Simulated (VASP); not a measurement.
# PbTe: convergence, local potentials

PbTe, Fm-3m (no. 225), 2 atoms in the cell. R2SCAN, local potentials; PAW potentials Pb_d, Te (PBE set). VASP 6.6.1.

Wanted: top filled level over the potential at the emptiest point within 0.02 eV; mean exchange-correlation potential within 0.02 eV.

POSCAR:
```
TePb
1.0
    0.0000000000      3.2310000000      3.2310000000
    3.2310000000      0.0000000000      3.2310000000
    3.2310000000      3.2310000000      0.0000000000
Pb Te
1 1
Direct
    0.0000000000      0.0000000000      0.0000000000
    0.5000000000      0.5000000000      0.5000000000
```

The series start from Cutoff ENCUT (eV): 500; k mesh: 6 × 6 × 6; PREC: Accurate; ADDGRID: default. Each series keeps the choices made before it, and each single choice may use up half of a tolerance. Times cover all steps of a run.

## Cutoff ENCUT (eV)

| Cutoff ENCUT (eV) | Top filled level over the potential at the emptiest point (eV) | Mean exchange-correlation potential (eV) | Time (s) |
|---|---|---|---|
| 300 | -4.183 | -9.817 | 82 |
| 400 | -4.184 | -9.817 | 113 |
| 500 | -4.184 | -9.816 | 176 |
| 700 (reference) | -4.184 | -9.816 | 214 |

Chosen: 300, the loosest value from which every tighter one stays within half of the tolerance.

## k mesh

| k mesh | Top filled level over the potential at the emptiest point (eV) | Mean exchange-correlation potential (eV) |
|---|---|---|
| 3 × 3 × 3 | -4.537 | -9.820 |
| 4 × 4 × 4 | -4.202 | -9.818 |
| 6 × 6 × 6 | -4.183 | -9.817 |
| 8 × 8 × 8 | -4.181 | -9.817 |
| 10 × 10 × 10 (reference) | -4.180 | -9.817 |

Chosen: 6 × 6 × 6.

## PREC

| PREC | Top filled level over the potential at the emptiest point (eV) | Mean exchange-correlation potential (eV) |
|---|---|---|
| Accurate | -4.183 | -9.817 |
| Normal | -4.184 | -9.817 |
| Single | -4.181 | -9.817 |

Chosen: Normal; it ran faster than the first row here, though the host's load varied.

## ADDGRID

| ADDGRID | Top filled level over the potential at the emptiest point (eV) | Mean exchange-correlation potential (eV) | Time (s) |
|---|---|---|---|
| default | -4.184 | -9.817 | 40 |
| yes | -4.184 | -9.817 | 45 |

Chosen: default; no other choice that stays within half of the tolerance saves 30 % of the time.

## All choices together

| Input | Top filled level over the potential at the emptiest point (eV) | Mean exchange-correlation potential (eV) |
|---|---|---|
| program defaults, k points 0.5 per Å apart (naive) | -4.205 | -9.818 |
| chosen settings | -4.184 | -9.817 |
| reference settings throughout | -4.182 | -9.816 |

The tolerance is met.

## The input

INCAR.step1:
```
PREC     = Normal         # precision mode
ENCUT    = 300            # plane-wave cutoff, eV
EDIFF    = 1E-6           # SCF threshold, eV
ISMEAR   = 0              # smearing method
SIGMA    = 0.02           # smearing width, eV
LASPH    = True           # aspherical terms in the spheres
LREAL    = False          # projectors in reciprocal space
ALGO     = Normal         # electronic algorithm
NELM     = 120            # most SCF steps
LWAVE    = True           # write WAVECAR
LCHARG   = False          # write CHGCAR
NBANDS   = 17             # bands
KPAR     = 2            
METAGGA  = R2SCAN         # meta-GGA
LMIXTAU  = True         
LVHAR    = True          
```

INCAR.step2, as INCAR.step1 but for:
```
- LWAVE = True
- LVHAR = True
+ ISTART = 1
+ LWAVE = False
+ LVTOT = True
```

KPOINTS:
```
Automatic mesh
0
Gamma
  6 6 6
  0 0 0
```

Commands (each step's output is kept before the next begins):
```
cat potpaw_PBE.64/Pb_d/POTCAR potpaw_PBE.64/Te/POTCAR > POTCAR
cp INCAR.step1 INCAR
mpirun -np 2 vasp_std > vasp.out
mv LOCPOT LOCPOT.hartree
cp INCAR.step2 INCAR
mpirun -np 2 vasp_std > vasp.out
mv LOCPOT LOCPOT.total
```

Limits: the top filled level is the valence top on the mesh where the run has a gap and the Fermi level where it has none, and both move with the k mesh; with a meta-GGA the file holds only the multiplicative part of the exchange-correlation potential.

The chosen input took VASP 6.6.1 40 s on 2 cores (AMD EPYC 7571), a shared host.

## An input that fails: LVHAR left on beside LVTOT in the second step, whose file then holds the electrostatic part alone

It runs to its end, but against the unchanged starting input it is off by 0.000 eV in the top filled level over the potential at the emptiest point, 9.816 eV in the mean exchange-correlation potential.

Changes against the starting input:
```
(step 2)
+ LVHAR = True
```
